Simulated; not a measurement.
**Notes on RuF$_{3}$**

```yaml
crystal:
  lattice:
    - [0.00769, -2.78312, 4.07608]
    - [2.25818, -1.60410, -4.06818]
    - [3.11044, 1.60184, 4.07678]
  atoms:
    - { symbol: Ru, position: [0.00713, 0.02219, 0.99593] }
    - { symbol: Ru, position: [0.48910, 0.50732, 0.50372] }
    - { symbol: F, position: [0.39997, 0.90734, 0.76520] }
    - { symbol: F, position: [0.11065, 0.25600, 0.75888] }
    - { symbol: F, position: [0.77234, 0.59154, 0.74167] }
    - { symbol: F, position: [0.58519, 0.10920, 0.27074] }
    - { symbol: F, position: [0.88845, 0.72492, 0.24289] }
    - { symbol: F, position: [0.25054, 0.39579, 0.25471] }
```

Level: PBEsol, spin-orbit coupling; 420 eV; 5×5×4 (shifted by 0.5, 0.5, 0.5 steps) mesh; methfessel-paxton occupations (width 0.0789 eV); the program, fixed geometry.

Magnetic state (reached from a saved solution, and it need not be the lowest): Ru1 along (-0.90, -0.35, -0.25), Ru2 along (-0.91, -0.33, -0.25).

Task: Metal or insulator?

Result: It is a metal, with about 4.8 states/eV a cell as the mean within 0.25 eV of the Fermi level, mostly Ru d (79 %) and F p (19 %).

Task: Is it stable against the elements?

Result: -1.48 eV an atom against the elements' usual phases (free molecules for gases, crystals otherwise, with no correction for O₂ or N₂), so it is bound against them; other compounds may still compete. Relaxing would lower it.

Task: How large are the moments?

Result: Ru1 0.77, Ru2 0.80 μB of spin moment in Bader basins; net size 1.93 μB a cell.

Task: Which atom feels the largest force, and which way?

Result: The largest is on Ru1: 4.65 eV/Å, components (-0.51, 3.26, 3.27). It makes 164° with the line to a nearest neighbour, F4 at 1.84 Å, pointing away from it.

Origin: a strained cell with displaced atoms, so it need not be a known compound. Caveats: the k mesh is coarse if the cell is a metal; atoms or cell far from equilibrium; the SCF threshold is loose for a stress.

Timing: the run behind this (8 atoms in its input) took 3.6 min of wall time on 4 threads (processor not recorded). The program was a development build.
